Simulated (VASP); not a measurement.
# NbC (Fm-3m) in VASP: further runs

The runs below take NbC through relaxation of cell and atoms, electrostatic potential, with PBEsol.

Everything below comes from runs of VASP 6.6.1. Logs are shortened: lines on timing, memory, paths and dates and some standing lists are left out, and cuts for length are marked.

## (1) The structure

Symmetry: Fm-3m, No. 225, cubic system. Conventional cell: a = 4.460 Å, b = 4.460 Å, c = 4.460 Å, α = 90.00°, β = 90.00°, γ = 90.00°. Around Nb (site symmetry m-3m) lie 6 C at 2.23 Å. C (site symmetry m-3m) is surrounded by 6 Nb at 2.23 Å.

The cell was built by a generator and needn't be a form met in nature.

## (2) Relaxation of cell and atoms, PBEsol

Input file INCAR:

```
SYSTEM = NbC
PREC = Accurate
ENCUT = 600
EDIFF = 1E-6
ISMEAR = 1
SIGMA = 0.1
LREAL = .False.
LASPH = .True.
NELM = 120
ALGO = Normal
ISIF = 3
LWAVE = .False.
LCHARG = .False.
GGA = PS
IBRION = 2
NSW = 40
EDIFFG = -0.005
```

Input file KPOINTS:

```
Automatic mesh
0
Gamma
  16 16 16
  0 0 0
```

Input file POSCAR:

```
NbC
1.0
    0.0000000000      2.2300000000      2.2300000000
    2.2300000000      0.0000000000      2.2300000000
    2.2300000000      2.2300000000      0.0000000000
Nb C
1 1
Direct
    0.0000000000      0.0000000000      0.0000000000
    0.5000000000      0.5000000000      0.5000000000
```

Potentials or basis: VASP PAW PBE potentials, release 64 (Nb_sv, C).

On the command line:

```bash
$ cat potpaw_PBE.64/Nb_sv/POTCAR potpaw_PBE.64/C/POTCAR > POTCAR
$ mpirun -np 1 vasp_std > vasp.out
```

OUTCAR:

```text
SYSTEM = NbC
   PREC = Accurate
   ENCUT = 600
   EDIFF = 1E-6
   ISMEAR = 1
   LREAL = .False.
   LASPH = .True.
   NELM = 120
   ISIF = 3
   GGA = PS
   IBRION = 2
   NSW = 40
   EDIFFG = -0.005

 ion  position               nearest neighbor table
   1  0.000  0.000  0.000-   2 2.23   2 2.23   2 2.23   2 2.23   2 2.23   2 2.23
   2  0.500  0.500  0.500-   1 2.23   1 2.23   1 2.23   1 2.23   1 2.23   1 2.23

  LATTYP: Found a face centered cubic cell.
 ALAT       =     4.4600000000

  Lattice vectors:

 A1 = (   0.0000000000,   2.2300000000,   2.2300000000)
 A2 = (   2.2300000000,   0.0000000000,   2.2300000000)
 A3 = (   2.2300000000,   2.2300000000,   0.0000000000)

Analysis of symmetry for initial positions (statically):
=====================================================================
 Subroutine PRICEL returns:
 Original cell was already a primitive cell.

 Routine SETGRP: Setting up the symmetry group for a
 face centered cubic supercell.

 Subroutine GETGRP returns: Found 48 space group operations
 (whereof 48 operations were pure point group operations)
 out of a pool of 48 trial point group operations.

The static configuration has the point symmetry O_h .

Analysis of symmetry for dynamics (positions and initial velocities):
=====================================================================
 Subroutine PRICEL returns:
 Original cell was already a primitive cell.

 Routine SETGRP: Setting up the symmetry group for a
 face centered cubic supercell.

 Subroutine GETGRP returns: Found 48 space group operations
 (whereof 48 operations were pure point group operations)
 out of a pool of 48 trial point group operations.

The dynamic configuration has the point symmetry O_h .

 Subroutine INISYM returns: Found 48 space group operations
 (whereof 48 operations are pure point group operations),
 and found     1 'primitive' translations

----------------------------------------------------------------------------------------

                                     Primitive cell

  volume of cell :      22.1791

  direct lattice vectors                    reciprocal lattice vectors
     0.000000000  2.230000000  2.230000000    -0.224215247  0.224215247  0.224215247
     2.230000000  0.000000000  2.230000000     0.224215247 -0.224215247  0.224215247
     2.230000000  2.230000000  0.000000000     0.224215247  0.224215247 -0.224215247

  length of vectors
     3.153696244  3.153696244  3.153696244     0.388352199  0.388352199  0.388352199

  position of ions in fractional coordinates (direct lattice)
     0.000000000  0.000000000  0.000000000
     0.500000000  0.500000000  0.500000000

  ion indices of the primitive-cell ions
   primitive index   ion index
                 1           1
                 2           2

----------------------------------------------------------------------------------------

 KPOINTS: Automatic mesh

Automatic generation of k-mesh.
 Grid dimensions read from file:
 generate k-points for:   16   16   16

 Generating k-lattice:

  Cartesian coordinates                     Fractional coordinates (reciprocal lattice)
    -0.014013453  0.014013453  0.014013453     0.062500000  0.000000000  0.000000000
     0.014013453 -0.014013453  0.014013453     0.000000000  0.062500000  0.000000000
     0.014013453  0.014013453 -0.014013453     0.000000000  0.000000000  0.062500000

  Length of vectors
     0.024272012  0.024272012  0.024272012

  Shift w.r.t. Gamma in fractional coordinates (k-lattice)
     0.000000000  0.000000000  0.000000000

 Subroutine IBZKPT returns following result:
 ===========================================

 Found    145 irreducible k-points:

 Following reciprocal coordinates:
            Coordinates               Weight
  0.000000  0.000000  0.000000      1.000000
  0.062500  0.000000  0.000000      8.000000
  0.125000  0.000000  0.000000      8.000000
  0.187500  0.000000  0.000000      8.000000
  0.250000  0.000000  0.000000      8.000000
  0.312500  0.000000  0.000000      8.000000
[... 16 lines left out ...]
 -0.125000  0.062500  0.000000     24.000000
 -0.062500  0.062500  0.000000     12.000000
 [... further k-points ...]
   k-points           NKPTS =    145   k-points in BZ     NKDIM =    145   number of bands    NBANDS=     12
   number of dos      NEDOS =    301   number of ions     NIONS =      2
   total plane-waves  NPLWV =  21952
   dimension x,y,z NGX =    28 NGY =   28 NGZ =   28
   dimension x,y,z NGXF=    56 NGYF=   56 NGZF=   56
   ions per type =               1   1
   NGX,Y,Z   is equivalent  to a cutoff of  14.76, 14.76, 14.76 a.u.
   NGXF,Y,Z  is equivalent  to a cutoff of  29.52, 29.52, 29.52 a.u.
 SYSTEM =  NbC
   PREC   = accura    normal or accurate (medium, high low for compatibility)
   ISTART =      0    job   : 0-new  1-cont  2-samecut
   ICHARG =      2    charge: 1-file 2-atom 10-const
   ISPIN  =      1    spin polarized calculation?
   LNONCOLLINEAR =      F non collinear calculations
   LSORBIT =      F    spin-orbit coupling
   LASPH  =      T    aspherical Exc in radial PAW
   ENCUT  =  600.0 eV  44.10 Ry    6.64 a.u.   6.30  6.30  6.30*2*pi/ulx,y,z
   NELM   =    120;   NELMIN=  2; NELMDL= -5     # of ELM steps
   EDIFF  = 0.1E-05   stopping-criterion for ELM
   LREAL  =      F    real-space projection
   EDIFFG = -.5E-02   stopping-criterion for IOM
   NSW    =     40    number of steps for IOM
   IBRION =      2    ionic relax: 0-MD 1-quasi-New 2-CG
   NFREE  =      1    steps in history (QN), initial steepest desc. (CG)
   ISIF   =      3    stress and relaxation
   ISYM   =      2    0-nonsym 1-usesym 2-fastsym
   POTIM  = 0.5000    time-step for ionic-motion
   TEBEG  =    0.0;   TEEND  =   0.0 temperature during run
   PSTRESS=    0.0 pullay stress
   NELECT =      17.0000    total number of electrons
   NUPDOWN=      -1.0000    fix difference up-down
   EMIN   =  10.00;   EMAX   =-10.00  energy-range for DOS
   EFERMI =   0.00;   METHOD = LEGACY
   ISMEAR =     1;   SIGMA  =   0.10  broadening in eV -4-tet -1-fermi 0-gaus
   EFERMI_NEDOS =   21; number of points for ismear=-14 and -15
   IALGO  =     38    algorithm
   IMIX   =      4    mixing-type and parameters
     AMIX     =   0.40;   BMIX     =  1.00
     AMIX_MAG =   1.60;   BMIX_MAG =  1.00
  volume/ion in A,a.u.               =      11.09        74.84
  Fermi-wavevector in a.u.,A,eV,Ry     =   1.498222  2.831230 30.540593  2.244670
  Thomas-Fermi vector in A             =   2.610009
   LORBIT       =      0    0 simple, 1 ext, 2 COOP (PROOUT), +10 PAW based schemes
   GGA     = PS    functional components
   LHFCALC =     F    Hartree Fock is set to
   AEXX    =    0.0000 exact exchange contribution
   IVDW    =     0    specifies the selected vdW correction
   LEPSILON=     F    determine dielectric tensor
   LRPA    =     F    only Hartree local field effects (RPA)
 conjugate gradient relaxation of ions
 non-spin polarized calculation
 Methfessel and Paxton  Order N= 1 SIGMA  =   0.10
  energy-cutoff  :      600.00
  volume of cell :       22.18
 maximum number of plane-waves:       754
 NGX is ok and might be reduce to    28
   NGX = 13   NGY = 13   NGZ = 13

--------------------------------------- Ionic step        1  -------------------------------------------

 number of electron      17.0000001 magnetization

 Free energy of the ion-electron system (eV)
  ---------------------------------------------------
  ext. energy  EPLUGINS =         0.00000000
  ---------------------------------------------------
  free energy    TOTEN  =       -21.85767322 eV

  energy without entropy =      -21.85780895  energy(sigma->0) =      -21.85771846

------------------------ aborting loop because EDIFF is reached ----------------------------------------

  FORCE on cell =-STRESS in cart. coord.  units (eV):
  Direction    XX          YY          ZZ          XY          YZ          ZX
  --------------------------------------------------------------------------------------
  -------------------------------------------------------------------------------------
  Total       -0.3747189     -0.3747189     -0.3747189      0.0000000     -0.0000000     -0.0000000
  in kB      -27.0689647    -27.0689647    -27.0689647      0.0000000     -0.0000000     -0.0000000
  external PRESSURE =     -27.0689647 kB  Pullay stress =       0.0000000 kB
[... 57 lines left out ...]
  energy  without entropy=      -21.8515063271  energy(sigma->0) =      -21.85137888

--------------------------------------- Ionic step        3  -------------------------------------------

 number of electron      17.0000001 magnetization

 Free energy of the ion-electron system (eV)
  ---------------------------------------------------
  ext. energy  EPLUGINS =         0.00000000
  ---------------------------------------------------
  free energy    TOTEN  =       -21.85921783 eV

  energy without entropy =      -21.85936986  energy(sigma->0) =      -21.85926851

 E-fermi :  12.6422     XC(G=0): -13.3031

 val. band max:       12.6076651830   @ k =   0.4375   0.1875   0.0625
 cond. band min:      12.6910031451   @ k =  -0.3750   0.4375   0.1250
 fundamental gap:      0.0833379621
 Fermi energy:        12.6422393622

 k-point     1 :       0.0000    0.0000    0.0000
  band No.  band energies     occupation
      1     -42.9363      2.00000
      2     -18.6602      2.00000
      3     -18.6602      2.00000
      4     -18.6602      2.00000
      5      -0.8254      2.00000
      6      11.3188      2.00000
      7      11.3188      2.00000
      8      11.3188      2.00000
      9      12.4685      2.03392
     10      12.4685      2.03392
     11      12.4685      2.03392
     12      13.0372     -0.00000
[... 331 lines left out ...]
 k-point    24 :      -0.0625    0.0625    0.0000
  band No.  band energies     occupation
      1     -42.9249      2.00000
      2     -18.7473      2.00000
      3     -18.6841      2.00000
      4     -18.6623      2.00000
      5      -0.5563      2.00000
      6      10.4358      2.00000
      7      10.5575      2.00000
      8      10.6837      2.00000
      9      11.4700      2.00000
     10      12.3359      2.00013
     11      13.1275     -0.00000
     12      14.1539     -0.00000

 [... further k-points ...]

------------------------ aborting loop because EDIFF is reached ----------------------------------------

  FORCE on cell =-STRESS in cart. coord.  units (eV):
  Direction    XX          YY          ZZ          XY          YZ          ZX
  --------------------------------------------------------------------------------------
  -------------------------------------------------------------------------------------
  Total       -0.0013938     -0.0013938     -0.0013938      0.0000000      0.0000000      0.0000000
  in kB       -0.1015314     -0.1015314     -0.1015314      0.0000000      0.0000000      0.0000000
  external PRESSURE =      -0.1015314 kB  Pullay stress =       0.0000000 kB
[... 17 lines left out ...]
  FREE ENERGIE OF THE ION-ELECTRON SYSTEM (eV)
  ---------------------------------------------------
  free  energy   TOTEN  =       -21.8592178324 eV

  energy  without entropy=      -21.8593698628  energy(sigma->0) =      -21.85926851

 reached required accuracy - stopping structural energy minimisation
```

Run time: 2 min. Hardware: 1 thread of Intel Xeon Platinum 8259CL at 2.50GHz (Skylake/Cascade Lake), shared host; peak memory 0.2 GiB.

What came out:

```yaml
Free_energy: -21.8592 eV
Relaxed_volume: 11.00 Å³/atom
Relaxed_cell: a = 3.145 Å, b = 3.145 Å, c = 3.145 Å, α = 60.00°, β = 60.00°, γ = 60.00°
Space_group_after_relaxing_to_0.05_Å: Fm-3m (No. 225)
Energy_gained_by_relaxing: 0.8 meV/atom
Ionic_steps: 3
Pressure_after_relaxing: 0.0 GPa
Band_gap_on_the_k_mesh: none (metal or under the smearing width)
```

The path:
```tsv
step	energy change (eV)	largest force (eV/Å)	pressure (GPa)	volume (Å³)
1	0.0000	0.0000	-2.71	22.18
2	0.0064	0.0000	6.29	21.58
3	-0.0015	0.0000	-0.01	21.99
```

Final structure:
```
CELL_PARAMETERS angstrom
0.00000 2.22378 2.22378
2.22378 0.00000 2.22378
2.22378 2.22378 0.00000
ATOMIC_POSITIONS crystal
Nb 0.00000 0.00000 0.00000
C 0.50000 0.50000 0.50000
```

Caveat: the PAW data sets were made with another functional, which shifts forces and pressure a little.

## (3) Electrostatic potential, PBEsol

This run uses another cell than the first one, of 11.00 Å³/atom, 0.992 times its volume.

Input file INCAR:

```
ALGO     = Normal         # electronic algorithm
EDIFF    = 1E-6           # SCF threshold, eV
ENCUT    = 520            # plane-wave cutoff, eV
GGA      = PS             # functional
ISIF     = 2              # what is computed and relaxed
ISMEAR   = 1              # smearing method
LASPH    = True           # aspherical terms in the spheres
LCHARG   = True           # write CHGCAR
LREAL    = False          # projectors in reciprocal space
LVHAR    = True         
LWAVE    = False          # write WAVECAR
NELM     = 60             # most SCF steps
PREC     = Accurate       # precision mode
SIGMA    = 0.1            # smearing width, eV
```

Input file KPOINTS:

```
k-points
0
Gamma
  16 16 16
```

Input file POSCAR:

```
NbC                                     
1.0
   -0.0000000000      2.2237815655      2.2237815655
    2.2237815655     -0.0000000000      2.2237815655
    2.2237815655      2.2237815655     -0.0000000000
  Nb              C             
     1     1
Direct
     0.0000000000000000    0.0000000000000000    0.0000000000000000
     0.5000000000000000    0.5000000000000000    0.5000000000000000
```

Potentials or basis: VASP PAW PBE potentials, release 64 (Nb_sv, C).

On the command line:

```bash
$ cat potpaw_PBE.64/Nb_sv/POTCAR potpaw_PBE.64/C/POTCAR > POTCAR
$ mpirun -np 1 vasp_std > vasp.out
```

Wall time 23 s (1 thread of Intel Xeon Platinum 8259CL at 2.50GHz (Skylake/Cascade Lake), shared host); peak memory 0.17 GiB.

It converged, with:

| Quantity | Value |
| --- | --- |
| Free energy | -21.8580 eV |
| Pressure | 0.0 GPa |
| Band gap on the k mesh | none (metal or under the smearing width) |

Levels at points of the mesh, in eV from the Fermi level:
| k point | band 7 | band 8 | band 9 | band 10 | band 11 | band 12 |
| --- | --- | --- | --- | --- | --- | --- |
| (0.00, 0.00, 0.00) | -1.32 | -1.32 | -0.17 | -0.17 | -0.17 | 0.39 |
| (0.50, 0.00, 0.00) | -5.17 | -5.17 | 2.23 | 2.23 | 3.70 | 5.81 |
| (0.50, 0.50, 0.00) | -3.82 | -1.26 | -1.26 | 2.08 | 3.37 | 3.37 |

Caveat: the PAW data sets were made with another functional, which shifts forces and pressure a little.
